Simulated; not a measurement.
The calculation used DFT PBE, scalar-relativistic, plane waves, PAW. All cells share a 420 eV cutoff and Γ-centred k meshes spaced at most about 0.3 Å⁻¹ (about 0.25 or finer for metals, 2π included). No spin polarisation.

All energies are static (0 K, no zero-point motion).

Question: Which of these relaxed structures of Sn2GeO3 is the lowest in energy?
A.

```
Sn Ge O
1.0
     3.79215    0.00000    0.00000
     0.00000    3.79215    0.00000
     0.00000    0.00000   14.70090
Sn Ge O
4 2 6
Direct
  0.00000 0.50000 0.59434
  0.50000 0.00000 0.75573
  0.50000 0.00000 0.40566
  0.00000 0.50000 0.24427
  0.00000 0.50000 0.93386
  0.50000 0.00000 0.06614
  0.50000 0.50000 0.67487
  0.00000 0.00000 0.67487
  0.50000 0.50000 0.00000
  0.00000 0.00000 0.00000
  0.00000 0.00000 0.32513
  0.50000 0.50000 0.32513
```

B.

```
Sn Ge O
1.0
     5.96812    0.00000    0.00000
    -2.98406    5.16854    0.00000
     0.00000    0.00000    3.09422
Sn Ge O
2 1 3
Direct
  0.33333 0.66667 0.00000
  0.66667 0.33333 0.00000
  0.00000 0.00000 0.00000
  0.50000 0.00000 0.50000
  0.50000 0.50000 0.50000
  0.00000 0.50000 0.50000
```

Answer: A. The other, B, lies 0.71 eV/atom higher. Forms: A P4/nmm; B P6/mmm. Both come from invented guesses. Shaken at random and relaxed again, A falls into a cell with space group Pmn2_1 (No. 31), 9 meV/atom lower and the lowest form computed, so it is a saddle point or a shallow minimum.

Weakly bound directions are ill-defined at this level, which has no dispersion term (P4/nmm), and this can change margins and order among such cells. Cells without such a test can be saddle points. Some structure types and database cells were kept out of the candidates from the start, so a known form may be missing.
